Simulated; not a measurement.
**Formation energy of TiS in the zincblende structure**

Level of theory: DFT, PBEsol, scalar-relativistic, collinear spin; plane waves to 420 eV with PAW datasets, 10×10×10 k-mesh, Gaussian smearing of 0.05 eV. The datasets are the program's generated set soft_2.

The start was a prototype's sites filled with these elements. The Crystallography Open Database lists the compound in space groups R-3m, P63/mmc, so this is a trial structure.

Symmetry: F-43m, No. 216, cubic system. Conventional cell: a = 5.375 Å, b = 5.375 Å, c = 5.375 Å, α = 90.00°, β = 90.00°, γ = 90.00°. Around Ti (site symmetry -43m) lie 4 S at 2.33 Å. S (site symmetry -43m) is surrounded by 4 Ti at 2.33 Å. (Shells end 15 % past the nearest neighbour.)

The elements were computed in their standard states with the same datasets, cutoff and functional. Absolute energies hang on the potentials; compare differences alone.

Energy of the relaxed cell (2 atoms, smearing extrapolated to zero): -3360.795 eV. Elements, in eV/atom: Ti -2473.896, S -884.892.

What is the formation energy?

[-3360.795 − (1 × -2473.896 + 1 × -884.892)] / 2 = -1.00 eV/atom, or -97 kJ per mole of atoms.

The value is for 0 K, without zero-point energy. Uncorrected semilocal values for oxides, chalcogenides and halides often miss by tenths of an eV an atom. A negative value shows stability against the elements alone, not against other compounds or structures.

The starting moments died out; a magnetic state reached from other starts isn't excluded. No antiparallel order was tried, and in such compounds it can hold moments and open a gap where a parallel start collapses.

The run behind this (2 atoms in its input, 2 SCF iterations) took 7.6 s of wall time on 4 threads (processor not recorded). The program was a development build.
